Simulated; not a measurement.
input.yaml

```yaml
crystal:
  lattice:
    - [0.0, 2.1712285705, 2.1712285705]
    - [2.1712285705, 0.0, 2.1712285705]
    - [2.1712285705, 2.1712285705, 0.0]
  atoms:
    - { symbol: Ge, position: [0.0, 0.0, 0.0] }
hamiltonian:
  xc: r2scan
  pseudopotentials:
    kind: paw
    paw:
      Ge: "pseudopotentials/Ge.paw"
basis:
  ecutwfc: 500
  fft_grid_basis: typed
kpoints:
  mp_grid: { grid: [14, 14, 14], shift: [0, 0, 0] }
magnetization:
  spin_polarized: false
scf:
  occupations: { method: fermi_dirac, width: 0.1 }
  lower_state_search: "off"
output:
  stress: true
  write_density: true
  write_potential: true
  elf: true
  volumetric_format: npy
```

and its output:

```
Engine: dft, x86_64-unknown-linux-gnu
Pseudopotentials: kind: paw
Pseudopotential: Ge, paw, valence charge 14, recommended cutoff 500 eV (meta_gga) 
Functional definition: r2SCAN
  parameter k0 = 0.174
  parameter k1 = 0.065
  parameter a1 = 4.9479
  exchange = r2scan_x(k0 = k0, k1 = k1, a1 = a1)
  correlation = r2scan_c
Crystal: 1 atoms, lattice volume = 20.471 Å³
Basis set: ecut = 500 eV, 531 PW (Γ), exchange–correlation on 96×96×96 points (64 copies of the dense FFT grid, shifted against one another)
Bands: 11, of which v1, the nominal top of the filled ones, is band 7 counted from 1 (6 counted from 0)
Symmetry: 48 space group operations
Space group: Fm-3m (ITA 225), of the structure as read, at distance tolerance 2.7e-5 Å
k-points: 104 of 2744
Non-local potential: Ge, projectors of the file, l = 0: 2, l = 1: 2, l = 2: 3, l = 3: 1
PAW form: soft (Blöchl's): semilocal exchange-correlation on the pseudo side does not see the compensation charge
PAW frozen core: Ge, regenerated for the run's functional (the file was generated under x = pbe(κ = 0.804, μ = 0.2195149727645171), c = pbe(β = 0.06672455060314922))
PAW one-centre angular grid: Ge, 590 points (default); XC on 160 Gauss nodes
Initial density: superposition of atomic densities (neutral atoms: chi_scale 0, normalization atom), corrected by the library's trained network
Initial wavefunctions: pseudopotential atomic-orbital guess
Functional: x = r2scan, c = r2scan; τ floored in thin density (d = 2e-4 eV/Å³)
SCF iter   1: F=-4302.303121 eV  HF=-4302.303899 eV  |F-HF|=7.78e-4  |Δ(HF+E_count)|=         —  Δρ=6.02e-3  dr2=2.81e-3  dr2_τ=1.21e-4  ethr=1.77e-3  ⟨swp⟩=5.1  Hψ=6401  notcnv=0
SCF iter   2: F=-4302.308009 eV  HF=-4302.307202 eV  |F-HF|=8.07e-4  |Δ(HF+E_count)|=   3.30e-3  Δρ=2.09e-3  dr2=5.64e-4  dr2_τ=9.74e-6  ethr=2.00e-5  ⟨swp⟩=2.0  Hψ=3106  notcnv=0  defer=14
SCF iter   3: F=-4302.308132 eV  HF=-4302.307892 eV  |F-HF|=2.39e-4  |Δ(HF+E_count)|=   6.91e-4  Δρ=1.15e-3  dr2=1.88e-4  dr2_τ=1.79e-6  ethr=4.03e-6  ⟨swp⟩=2.0  Hψ=1290  notcnv=0  defer=14
SCF iter   4: F=-4302.308181 eV  HF=-4302.308181 eV  |F-HF|=1.24e-7  |Δ(HF+E_count)|=   2.89e-4  Δρ=4.57e-5  dr2=1.46e-7  dr2_τ=3.72e-9  ethr=1.34e-6  ⟨swp⟩=2.0  Hψ=1334  notcnv=0  defer=14
iter 5 did not close the SCF: its close was put off for the readings that it lacked (scf_convergence_deferred on its scf_iter line)
SCF iter   5: F=-4302.308181 eV  HF=-4302.308181 eV  |F-HF|=1.93e-8  |Δ(HF+E_count)|=   1.36e-7  Δρ=1.00e-5  dr2=1.60e-8  dr2_τ=1.12e-10  ethr=1.05e-9  ⟨swp⟩=2.0  Hψ=1874  notcnv=0  defer=14
SCF iter   6: F=-4302.308181 eV  HF=-4302.308181 eV  |F-HF|=3.51e-10  |Δ(HF+E_count)|=   2.62e-8  Δρ=1.00e-6  dr2=1.90e-10  dr2_τ=2.33e-12  ethr=1.14e-10  ⟨swp⟩=4.8  Hψ=5541  notcnv=0
SCF 1 converged in 6 iterations: F = -4302.308181 eV  dr2 = 1.90e-10
SCF converged after 6 iterations
Free energy (F): -4302.308181 eV
Harris-Foulkes:  -4302.308181 eV  (|F-HF|=3.51e-10)
Internal energy: -4302.290520 eV  (E = F + TS)
E sigma→0 (E₀):  -4302.299351 eV
Entropy (-TS):   -0.017661 eV (-17.661 meV/atom)
Fermi energy:    9.913942 eV
--- Per-component energies (eV) ---
  E_band       = -137.669570
  E_kinetic    = 108.695184
  E_local      = -2193.693621  (includes V_loc(G=0)·N_el)
  E_nonlocal   = 415.685351
  E_hartree    = 956.039358
  E_xc         = -68.385519
  E_vxc        = -67.291041  (∫ρ·V_xc dr)
  E_paw        = -2029.606101  (= ΣΔE_a)
  E_vpaw       = -317.196434  (= ΣTr[D̂ρ^β])
  E_aug_tail   = 0.000011  (compensation charges beyond the density's cutoff)
  E_vtau       = 4.052249  (kinetic-family band-sum trace: ∫τ·v_τ [+ j·A + Jᵃ·Aᵃ] dr)
  E_ewald      = -1489.939418
  E_core_change = -1.085766  (= ΣΔE_core)
  E_smearing   = -0.017661  (= −TS)
  E_closure    = 0.000000  (closes the sum)
  Σ components = -4302.308181   (vs F -4302.308181, Δ=0.00e0)
--- Stress (GPa, compression-positive) ---
       -4.052265       0.000000      -0.000000
       -0.000000      -4.052265      -0.000000
        0.000000       0.000000      -4.052265
  P = ⅓ Tr σ = -4.0523 GPa (-40.523 kbar)
--- Band table (eV; the first three rows and the last of 104) ---
  k-point 0: bands = ["-15.5698", "-15.5698", "-15.5698", "-15.5288", "-15.5288", "-3.3558", "18.5250", "18.5250", "18.5250", "23.9854", "23.9854"]
  k-point 1: bands = ["-15.5697", "-15.5675", "-15.5675", "-15.5289", "-15.5289", "-3.2295", "17.3459", "18.3420", "18.3420", "23.3426", "24.3128"]
  k-point 2: bands = ["-15.5694", "-15.5624", "-15.5624", "-15.5279", "-15.5279", "-2.8512", "14.9281", "17.9183", "17.9183", "22.7349", "24.9952"]
  k-point 103: bands = ["-15.5650", "-15.5646", "-15.5338", "-15.5118", "-15.4773", "4.4491", "7.2165", "8.4214", "9.8630", "22.5668", "23.6514"]
```

Launched by

```sh
dft run input.yaml --threads 1 --pin off --max-ram 3584MiB --backend cpu --events-out ev --progress --plain --runs-dir out
```

On 1 thread of Intel(R) Xeon(R) Platinum 8259CL CPU @ 2.50GHz (Skylake/Cascade Lake) (shared host) this took about 4.7 s of wall time and 4.7 s of CPU time.
